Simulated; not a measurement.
GdB2 (AlB2-type structure)

Computed with an electronic-structure code (plane waves, PAW, 500 eV cutoff): r²SCAN, scalar-relativistic, collinear spin, Γ-centred 12×12×8 mesh, 0.05 eV Gaussian smearing. The datasets are the program's generated set soft_2.

```xyz
3
Lattice="3.2921 0.0000 0.0000 -1.6460 2.8510 0.0000 0.0000 0.0000 3.9771" Properties=species:S:1:pos:R:3 pbc="T T T"
Gd    0.0000    0.0000    0.0000
B     0.0000    1.9007    1.9886
B     1.6460    0.9503    1.9886
```

The compound is reported in the structure type of the start.

Magnetic state: ferromagnetic, site spin moments Gd 7.11 μB.

The cell is relaxed to zero pressure at this level.

The cell has space group P6/mmm (read at 0.01 Å). In it the stress is 0.00, 0.00, -0.09, 0.00, 0.00, 0.00 GPa, so the shape isn't fully relaxed, and the largest force component 0.000 eV/Å. Each change below starts from this cell, without further relaxation. Stress is in GPa, positive in compression, in the order xx, yy, zz, yz, xz, xy; energies are counted from the cell above and are free energies with the smearing's entropy, which match forces and stress in a metal.

Q: What happens when atom 2 (B) is moved by 0.05 Å along x?

A: The energy changes by 10.6 meV per cell, and the force on it along the shift is -0.431 eV/Å (−F/u = 8.63 eV/Å²). Stress: 0.03, 0.02, 0.06, 0.00, 0.00, 1.56.
```
atom  Fx (eV/Å)      Fy     Fz
 Gd1      0.180   0.004  0.000
  B2     -0.431   0.016  0.000
  B3      0.252  -0.020  0.000
```
In a harmonic crystal the energy would rise by −½F·u = ½ × 8.63 × 0.05² eV = 10.8 meV, which matches.

Q: What stress follows from an engineering strain of -2 % in yz, atoms carried along?

A: 0.03, 0.02, 0.05, 3.07, 0.00, 0.00 GPa; the energy changes by 7.1 meV per cell.
The change of the stress over the strain gives a clamped-atom stiffness of about 153 GPa for this component.
In a harmonic crystal the energy would rise by V(½Cε² − σ₀ε), with σ₀ the stress of the unstrained cell, = 7.1 meV, which matches.

Q: All atoms and the cell are disturbed at random:
```xyz
3
Lattice="3.3116 -0.0136 -0.0038 -1.6676 2.8892 -0.0161 -0.0046 -0.0252 4.0054" Properties=species:S:1:pos:R:3 pbc="T T T"
Gd   -0.0103   -0.1007   -0.0815
B    -0.2646    2.0991    2.1060
B     1.9143    0.8520    1.9609
```
Give the energy change, the stress and the forces.

A: 949.3 meV per cell; stress 15.86, -4.86, 7.75, 4.71, -2.61, -14.72 GPa. Spin moments: Gd 6.99 μB.
```tsv
atom	Fx (eV/Å)	Fy	Fz
Gd1	-0.256	0.918	1.522
B2	2.134	-1.107	-1.556
B3	-1.877	0.189	0.035
```

Without a U the 4f levels of Gd lie too near the Fermi level, so their share of the states there, and what hangs on it, is overstated. No spin–orbit coupling, a notable omission for heavy elements. The run wasn't fully tested for a lower electronic state. Site moments are of spin, integrated over atomic spheres.

Cost: 4 timed runs behind this (inputs of 3 atoms) took 41 s to 2.2 min of wall time each, on 2 threads of Intel Xeon Platinum 8175M (Skylake/Cascade Lake). Launch command: `dft run input.yaml --threads 2 --pin off --max-ram 3072MiB --backend cpu --events-out ev --progress --plain --runs-dir out`. The hosts were shared, so the times are rough. The program was a development build.
